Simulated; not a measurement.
All numbers below come from DFT PBE, scalar-relativistic, plane waves, PAW. Each cell gets a short relaxation within its symmetry: 420 eV, a coarse mesh through Γ, smearing of 0.2 eV, at most 16 steps to 0.08 eV/Å and 0.8 GPa. Magnetic atoms start with parallel moments. Energies are free energies per atom, good to about 0.1 eV/atom between metallic cells, end volumes are rough, and groups of ends are read at 0.1 Å.

Two unrelaxed guesses for Zr4VSe:

A.

Space group P6/mmm (No. 191). a = 4.320 Å, b = 4.320 Å, c = 6.682 Å, α = 90.00°, β = 90.00°, γ = 120.00°
```tsv
atom	site	symmetry	x	y	z
Zr	4h	3m.	0.3333	0.6667	0.1719
V	1b	6/mmm	0.0000	0.0000	0.5000
Se	1a	6/mmm	0.0000	0.0000	0.0000
```

B.

Space group P6/mmm (No. 191). a = 4.562 Å, b = 4.562 Å, c = 5.973 Å, α = 90.00°, β = 90.00°, γ = 120.00°
```tsv
atom	site	symmetry	x	y	z
Zr	4h	3m.	0.3333	0.6667	0.7672
V	1a	6/mmm	0.0000	0.0000	0.0000
Se	1b	6/mmm	0.0000	0.0000	0.5000
```

Task: Which is lower as given, and which after relaxing?

Result: As given, B is lower by 1.67 eV/atom. Relaxed, both fall into the same structure. A goes from P6/mmm at 18.0 Å³/atom to P6/mmm at 19.7 Å³/atom and gains 1.83 eV/atom. B goes from P6/mmm at 17.9 Å³/atom to P6/mmm at 19.6 Å³/atom and gains 0.16 eV/atom. The closest pair in A goes from Zr–Zr at 2.30 Å to Zr–Zr at 2.72 Å. The closest pair in B goes from Zr–Zr at 2.63 Å to Zr–Zr at 2.71 Å. At the end, in A: Zr is surrounded by 4 Zr at 2.72–2.82 Å, 1 Zr at 3.00 Å, 3 V at 3.13 Å and 3 Se at 3.19 Å; V has 2 Se at 2.86 Å and 12 Zr at 3.13 Å; Se is surrounded by 2 V at 2.86 Å and 12 Zr at 3.19 Å. The lowest end among all the guesses of this search lies 0.50 eV/atom under the better of the two.

No Hubbard U is applied to the 3d shell of V. The starting moments died out in these cells; another start or a finer mesh might hold them.

Time and hardware: of two of the runs behind this (PBE cell relaxation; inputs of 6 atoms), the shorter needed 26 s of wall time and the longer 51 s, on one thread of Intel Xeon 6975P-C (Granite Rapids). Launch command: `dft run input.yaml --threads 1 --pin off --max-ram 2560MiB --backend cpu --events-out ev --progress --plain --runs-dir out`. The hosts were shared with other jobs. The program was a development build.
